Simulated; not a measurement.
An input:

```yaml
crystal:
  lattice:
    - [2.4039586179, 0.0, 0.0]
    - [0.0, 2.4039586179, 0.0]
    - [0.0, 0.0, 2.4039586179]
  atoms:
    - { symbol: Mn, position: [0.0, 0.0, 0.0] }
hamiltonian:
  xc: blyp
  pseudopotentials:
    kind: paw
    paw:
      Mn: "pseudopotentials/Mn.paw"
basis:
  ecutwfc: 420
  fft_grid_basis: typed
kpoints:
  mp_grid: { grid: [15, 15, 15], shift: [0, 0, 0] }
magnetization:
  spin_polarized: false
scf:
  occupations: { method: fermi_dirac, width: 0.1 }
  lower_state_search: "off"
output:
  stress: true
```

Output

```
Engine: dft, x86_64-unknown-linux-gnu
Pseudopotentials: kind: paw
Pseudopotential: Mn, paw, valence charge 15, recommended cutoff 420 eV (normal) 
Functional definition: BLYP
  parameter beta = 0.0042
  parameter a = 0.04918
  parameter b = 0.132
  parameter c = 0.2533
  parameter d = 0.349
  exchange = b88_x(beta = beta)
  correlation = lyp_c(a = a, b = b, c = c, d = d)
Crystal: 1 atoms, lattice volume = 13.893 Å³
Basis set: ecut = 420 eV, 257 PW (Γ), exchange–correlation on 36×36×36 points (8 copies of the dense FFT grid, shifted against one another)
Bands: 12, of which v1, the nominal top of the filled ones, is band 8 counted from 1 (7 counted from 0)
Symmetry: 48 space group operations
Space group: Pm-3m (ITA 221), of the structure as read, at distance tolerance 2.4e-5 Å
k-points: 120 of 3375
Non-local potential: Mn, projectors of the file, l = 0: 3, l = 1: 2, l = 2: 3, l = 3: 1
PAW form: soft (Blöchl's): semilocal exchange-correlation on the pseudo side does not see the compensation charge
PAW frozen core: Mn, regenerated for the run's functional, and the local potential with it (the file was generated under x = pbe(κ = 0.804, μ = 0.2195149727645171), c = pbe(β = 0.06672455060314922))
PAW one-centre angular grid: Mn, 590 points (default); XC on 64 Gauss nodes
Initial density: superposition of atomic densities (neutral atoms: chi_scale 0, normalization atom), corrected by the library's trained network
Initial wavefunctions: pseudopotential atomic-orbital guess
Functional: x = b88, c = lyp
SCF iter   1: F=—  HF=-3905.258725 eV  |F-HF|=—  |Δ(HF+E_count)|=         —  Δρ=2.32e-2  dr2=6.66e-2  ethr=1.77e-3  ⟨swp⟩=4.0  Hψ=6864  notcnv=0
SCF iter   2: F=—  HF=-3905.249981 eV  |F-HF|=—  |Δ(HF+E_count)|=   8.74e-3  Δρ=1.34e-2  dr2=2.49e-2  ethr=4.44e-4  ⟨swp⟩=2.0  Hψ=2758  notcnv=0
SCF iter   3: F=—  HF=-3905.244746 eV  |F-HF|=—  |Δ(HF+E_count)|=   5.23e-3  Δρ=1.47e-3  dr2=2.99e-4  ethr=1.66e-4  ⟨swp⟩=2.2  Hψ=1984  notcnv=0
SCF iter   4: F=—  HF=-3905.244718 eV  |F-HF|=—  |Δ(HF+E_count)|=   2.83e-5  Δρ=2.74e-4  dr2=5.49e-6  ethr=1.99e-6  ⟨swp⟩=2.1  Hψ=1875  notcnv=0
SCF iter   5: F=—  HF=-3905.244722 eV  |F-HF|=—  |Δ(HF+E_count)|=   4.34e-6  Δρ=4.94e-5  dr2=2.26e-7  ethr=3.66e-8  ⟨swp⟩=2.1  Hψ=1974  notcnv=0
SCF iter   6: F=-3905.244722 eV  HF=-3905.244722 eV  |F-HF|=3.06e-9  |Δ(HF+E_count)|=   3.18e-8  Δρ=8.31e-6  dr2=6.16e-9  ethr=6.67e-10  ⟨swp⟩=4.0  Hψ=4670  notcnv=0
SCF 1 converged in 6 iterations: F = -3905.244722 eV  dr2 = 6.16e-9
SCF converged after 6 iterations
Free energy (F): -3905.244722 eV
Harris-Foulkes:  -3905.244722 eV  (|F-HF|=3.06e-9)
Internal energy: -3905.168866 eV  (E = F + TS)
E sigma→0 (E₀):  -3905.206794 eV
Entropy (-TS):   -0.075855 eV (-75.855 meV/atom)
Fermi energy:    15.589127 eV
--- Per-component energies (eV) ---
  E_band       = -225.200279
  E_kinetic    = 306.523155
  E_local      = -1906.123251  (includes V_loc(G=0)·N_el)
  E_nonlocal   = 239.596118
  E_hartree    = 787.452273
  E_xc         = -111.879812
  E_vxc        = -142.809625  (∫ρ·V_xc dr)
  E_paw        = -1308.774732  (= ΣΔE_a)
  E_vpaw       = -297.286860  (= ΣTr[D̂ρ^β])
  E_aug_tail   = -0.000010  (compensation charges beyond the density's cutoff)
  E_ewald      = -1911.974990
  E_core_change = 0.012382  (= ΣΔE_core)
  E_smearing   = -0.075855  (= −TS)
  E_closure    = 0.000000  (closes the sum)
  Σ components = -3905.244722   (vs F -3905.244722, Δ=0.00e0)
--- Stress (GPa, compression-positive) ---
      -16.622718       0.000000       0.000000
        0.000000     -16.622718       0.000000
        0.000000       0.000000     -16.622718
  P = ⅓ Tr σ = -16.6227 GPa (-166.227 kbar)
```

Timing: the BLYP equation of state behind this took 0.85 s (wall time) on 2 threads of Intel Xeon Platinum 8259CL (Skylake/Cascade Lake). The host was shared, so the time is rough. The program was a development build.
